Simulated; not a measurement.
All numbers below come from an electronic-structure code, DFT PBE, scalar-relativistic, plane waves, PAW. All cells share a 420 eV cutoff and Γ-centred k meshes spaced about 0.3 Å⁻¹ or finer (0.25 for metals, 2π included). No spin polarisation.

These are static total energies at zero pressure.

Two relaxed structures of GaOs4:

A.

```xyz
5
Lattice="-3.3124 3.3124 2.1457 3.3124 -3.3124 2.1457 3.3124 3.3124 -2.1457" Properties=species:S:1:pos:R:3 pbc="T T T"
Ga    0.0000    0.0000    0.0000
Os    2.0800    2.0800    0.0000
Os    1.2325    1.2325    2.1457
Os    1.2325   -1.2325    2.1457
Os   -1.2325    1.2325    2.1457
```

B.

```xyz
5
Lattice="4.3298 0.0000 0.0000 -2.1649 3.7497 0.0000 0.0000 0.0000 5.3763" Properties=species:S:1:pos:R:3 pbc="T T T"
Ga    0.0000    0.0000    2.6882
Os    0.0000    2.4998    4.2047
Os    2.1649    1.2499    4.2047
Os    2.1649    1.2499    1.1717
Os    0.0000    2.4998    1.1717
```

**Question.** Which is lower in energy, and by how much?

**Answer.** B is lower, by 42 meV/atom. A has space group I4/mmm (No. 139), 18.8 Å³/atom and no gap on its mesh; B has space group P6/mmm (No. 191), 17.5 Å³/atom and no gap. The denser one is the lower, and pressure would at first widen the difference. Even the lower one lies +0.73 eV/atom against the reference forms of the elements (uncorrected), so neither is stable at this level. In A, Ga is surrounded by 8 Os at 2.76 Å and 4 Os at 2.94 Å; Os has 4 Os at 2.46 Å, 2 Ga at 2.76 Å and 1 Ga at 2.94 Å. In B, Ga has 12 Os at 2.92 Å; Os is surrounded by 1 Os at 2.34 Å, 3 Os at 2.50 Å, 3 Ga at 2.92 Å and 1 Os at 3.03 Å. Both come from trial cells of a structure search, whose lowest cell (Cmmm, 14.6 Å³/atom) lies 0.58 eV/atom below the lower of the two.

Spin–orbit coupling, which can matter for Os, is left out. Trial moments fell under 0.15 μB along the way in I4/mmm and P6/mmm; another start might hold them. Cells relaxed within their symmetry can be saddle points. Some candidate types were left out of the draw beforehand, so a known form may be missing.

Wall times with 5 atoms in the input, where recorded: PBE single point (2 runs), 16 to 24 s each; PBE cell relaxation (3 runs), 60 s to 2.3 min each. They ran on one thread of Intel Xeon at 2.7 GHz. Launch command: `dft run input.yaml --threads 1 --pin off --max-ram 2560MiB --backend cpu --events-out ev --progress --plain --runs-dir out`. Each time covers all that its run computed. The hosts were shared with other jobs. The program was a development build.
